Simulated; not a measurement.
NaMgF3 in the cubic perovskite structure, relaxed with r2SCAN in a PAW code. The symmetry is Pm-3m (No. 221, cubic); a = 3.887 Å in the conventional setting, 11.74 Å³ an atom. Around Na lie 12 F at 2.75 Å; around Mg lie 6 F at 1.94 Å; around F lie 2 Mg at 1.94 Å and 4 Na at 2.75 Å.

The axes x, y and z are those of this cell:
```xyz
5
Lattice="3.8869 0.0000 0.0000 0.0000 3.8869 0.0000 0.0000 0.0000 3.8869" Properties=species:S:1:pos:R:3 pbc="T T T"
Na    0.0000    0.0000    0.0000
Mg    1.9434    1.9434    1.9434
F     1.9434    1.9434    0.0000
F     1.9434    0.0000    1.9434
F     0.0000    1.9434    1.9434
```

Unstrained: With PBE the valence top lies at R and the conduction bottom at Γ, 6.169 eV higher; the smallest vertical gap, at Γ, is 6.622 eV. The r2SCAN gap is indirect, 7.068 eV (R to Γ), below the direct gap of 7.519 eV at Γ. With HSE06 the valence top lies at R and the conduction bottom at Γ, 8.353 eV higher; the smallest vertical gap, at Γ, is 8.807 eV. Meshes: PBE 6×6×6, r2SCAN 6×6×6, HSE06 4×4×4. Strains are changes of length per length, and xy shears are angles. After each strain the atoms were relaxed again with r2SCAN within the symmetry that the strain leaves, so tilts or polar shifts that break it weren't tested; points keep the names that they have in the unstrained zone. No spin polarisation. The prototype was imposed, so other structures may be more stable.

Problem. Apply xy shear, engineering strain (angle) -0.5 %. How far does the gap move, against the unstrained cell?

Solution. PBE: the gap goes from 6.169 to 6.167 eV (-0.002 eV). r2SCAN: the gap goes from 7.068 to 7.066 eV (-0.002 eV). HSE06: the gap goes from 8.353 to 8.352 eV (-0.001 eV). The r2SCAN energy rises by 0.0 meV an atom.

Problem. For epitaxial -5.0 % in the xy plane, how far does the free direction move, and what happens to the gap?

Solution. The normal strain at zero normal stress is +2.52 %, 0.50 of the in-plane strain with the sign turned. HSE06: the gap goes from 8.353 to 8.659 eV (+0.306 eV).

Problem. Apply isotropic -0.5 % on every length. How far does the gap move, against the unstrained cell?

Solution. PBE: the gap goes from 6.169 to 6.242 eV (+0.073 eV). r2SCAN: the gap goes from 7.068 to 7.143 eV (+0.075 eV). HSE06: the gap goes from 8.353 to 8.432 eV (+0.079 eV). The r2SCAN energy rises by 0.7 meV an atom.

Problem. One strain changed the r2SCAN stress by xx -2.99, yy -0.69, zz -0.69 GPa (compression positive) and the gap by -0.114 eV (PBE), -0.116 eV (r2SCAN), -0.118 eV (HSE06). Which kind of strain was it, and roughly how large?

Solution. Uniaxial +2.0 % along x, other directions held. The pattern of the stress gives the kind; the size needs the stiffness, so it is an estimate.

The meshes of the hybrids are coarse, so their gaps aren't converged to the digits shown.

Wall times with 5 atoms in the input: PBE single point (4 runs), 1 to 2 s each; r2SCAN single point (4 runs), 2.4 to 5 s each; HSE06 single point (5 runs), 17 to 24 s each. They ran on 2 threads (processor not recorded). This isn't a like-for-like benchmark. The program was a development build.
